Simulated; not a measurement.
A free-standing Janus 2H monolayer of BaClI was relaxed with 4 functionals in a plane-wave code, cell and atoms free, the symmetry of the start kept (meshes: PBE 6×6×1, r2SCAN 6×6×1, PBEsol 6×6×1, LDA 6×6×1). (Calculated; spin-unpolarised; the phase may be known or hypothetical.)

The PBEsol result:
```
Ba Cl I
1.0
     4.59599    0.00000    0.00000
    -2.29799    3.98024    0.00000
     0.00000    0.00000   32.22040
Ba Cl I
1 1 1
Direct
  0.33333 0.66667 0.28549
  0.66667 0.33333 0.33343
  0.66667 0.33333 0.21906
```
The sheet repeats along a and b alone.

The sheet's in-plane cell has a = 4.596 Å, b = 4.596 Å (γ = 120.0°), and its outermost atoms lie 3.68 Å apart along the normal. Around Ba lie 3 Cl at 3.07 Å and 3 I at 3.41 Å; around Cl lie 3 Ba at 3.07 Å; around I lie 3 Ba at 3.41 Å.

Question: Order the functionals by the relaxed area, smallest first.
A. PBEsol
B. LDA
C. r2SCAN
D. PBE

Answer: B (5.89 Å²/atom), A (6.10 Å²/atom), C (6.31 Å²/atom), D (6.36 Å²/atom).

Question: What lattice does LDA give?

Answer: a = 4.519 Å; the area differs by -3.3 % from PBEsol's. Ba has 3 Cl at 3.03 Å and 3 I at 3.37 Å; Cl has 3 Ba at 3.03 Å; I has 3 Ba at 3.37 Å.

Question: What lattice does r2SCAN give?

Answer: a = 4.677 Å; the area differs by +3.6 % from PBEsol's. Ba has 3 Cl at 3.12 Å and 3 I at 3.46 Å; Cl has 3 Ba at 3.12 Å; I has 3 Ba at 3.46 Å.

Question: Held at the r2SCAN cell, what mean stress do LDA and PBE find, and does its sign point to their own minimum?

Answer: Yes. LDA -1.35 N/m, and its relaxed area is -6.7 % from r2SCAN's; PBE +0.11 N/m, and its relaxed area is +0.7 % from r2SCAN's. Compression counts positive, so a positive stress asks for a larger cell.

Wall time of the runs with 3 atoms in the input: LDA single point, 4.2 s; PBE band structure, 6.7 s; LDA relaxation, 14 s; PBE relaxation, 16 s; PBEsol relaxation, 18 s; r2SCAN relaxation, 38 s. They ran on 4 threads of Arm Neoverse V2. Launch command: `dft run input.yaml --threads 4 --pin off --max-ram 5529MiB --backend cpu --events-out ev --progress --plain --runs-dir out`. Each time covers all that its run computed. The hosts were shared with other jobs. The program was a development build.
